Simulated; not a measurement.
An input (plane waves, PAW) for CsCl-type RbCl that has something wrong with it:

```yaml
crystal:
  lattice:
    - [4.0013387617, 0.0, 0.0]
    - [0.0, 4.0013387617, 0.0]
    - [0.0, 0.0, 4.0013387617]
  atoms:
    - { symbol: Rb, position: [0.0, 0.0, 0.0] }
    - { symbol: Cl, position: [0.5, 0.5, 0.5] }
basis:
  ecutwfc: 420
  ecutrho_ratio: 4
kpoints:
  mp_gri: { grid: [10, 10, 10] }
hamiltonian:
  xc: pbe
scf:
  occupations: { method: gaussian, width: 0.05 }
  max_iter: 100
output:
  forces: true
  stress: true
```

Launched as:
```sh
dft run input.yaml --threads 2 --pin off --max-ram 2662MiB --backend cpu --events-out ev --progress --plain --runs-dir out
```

Problem. What is wrong with it?

Solution. A misspelt key. Against the sound input: kpoints.mp_grid: "mp_grid" → "mp_gri" (the cap on iterations is only a precaution).

What the program printed:

```
Error: YAML parse error: error: line 13 column 3: unknown field `mp_gri`, expected one of mp_grid, list, band_path, initial_grid, further_shifts
  --> <input>:13:3
   |
```

The input was refused before any iteration. It ran for 0.02 s on 2 threads of Arm Neoverse V1, with other jobs on the host, peak memory 0.021 GiB. The run before the change (PBE, 420 eV, 10×10×10 mesh) gave:

| run | P (GPa) | gap on the mesh (eV) | cell moment (μB) | largest force component (eV/Å) |
| --- | --- | --- | --- | --- |
| sound | 0.0 | 4.76 | – | 0.000 |

The compound is reported in the structure type of the start.

Of that run: Semilocal functionals underestimate band gaps, commonly by a third or more.
